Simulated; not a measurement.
Free-standing sheet of LuBrCl, relaxed with PBE+D3(BJ):

```
CELL_PARAMETERS angstrom
3.65776 0.00000 0.00000
-1.82888 3.16772 0.00000
0.00000 0.00000 32.00000
ATOMIC_POSITIONS crystal
Lu 0.00000 0.00000 0.50201
Cl 0.33333 0.66667 0.55475
Br 0.33333 0.66667 0.44323
```

All runs: unnamed code, plane waves and PAW. First level: PBE+D3(BJ), scalar-relativistic. Settings: cutoff 420 eV, Γ-centred mesh 12×12×1 on the computed 3-atom cell, Gaussian smearing of 0.02 eV; collinear spin with starting moments 0.3 0.0 0.0 μB. No periodic images along c.

```
Band gap on the sampled k points                  : 0.31 eV
Least direct gap                                  : 1.01 eV
Ionisation potential from the Kohn-Sham band edge : 3.90 eV (top face), 3.76 eV (bottom face)
Electron affinity from the Kohn-Sham band edge    : 3.59 eV (top face), 3.45 eV (bottom face)
Nature of the gap                                 : between opposite spins; within one spin it is 1.36 eV (up) and 3.78 eV (down) at most
Moment                                            : 1.00 μB per cell
```

Q: What does PBE+D3(BJ) with spin-orbit coupling give at the same atoms (12×12×1 mesh, 420 eV, moments along c)?

A: Band gap on the sampled k points 0.30 eV; least direct gap 1.01 eV; ionisation potential from the Kohn-Sham band edge 3.89 eV (top face), 3.75 eV (bottom face); electron affinity from the Kohn-Sham band edge 3.59 eV (top face), 3.45 eV (bottom face).

The easy axis wasn't searched, and levels with spin-orbit coupling depend on the moments' direction.

The sheet is a generated trial structure of the 1H type, which may not exist. Gaps are read on the k points sampled, so a band crossing between them can be missed.

Wall times with 3 atoms in the input: PBE+D3(BJ) single point, 40 s; PBE+D3(BJ) single point with spin-orbit coupling, 1.7 min. They ran on 4 threads of Intel Xeon Platinum 8488C (Sapphire Rapids). Launch command: `dft run input.yaml --threads 4 --pin off --max-ram 10240MiB --backend cpu --events-out ev --progress --plain --runs-dir out`. Each time covers all that its run computed. The hosts were shared with other jobs. The program was a development build.
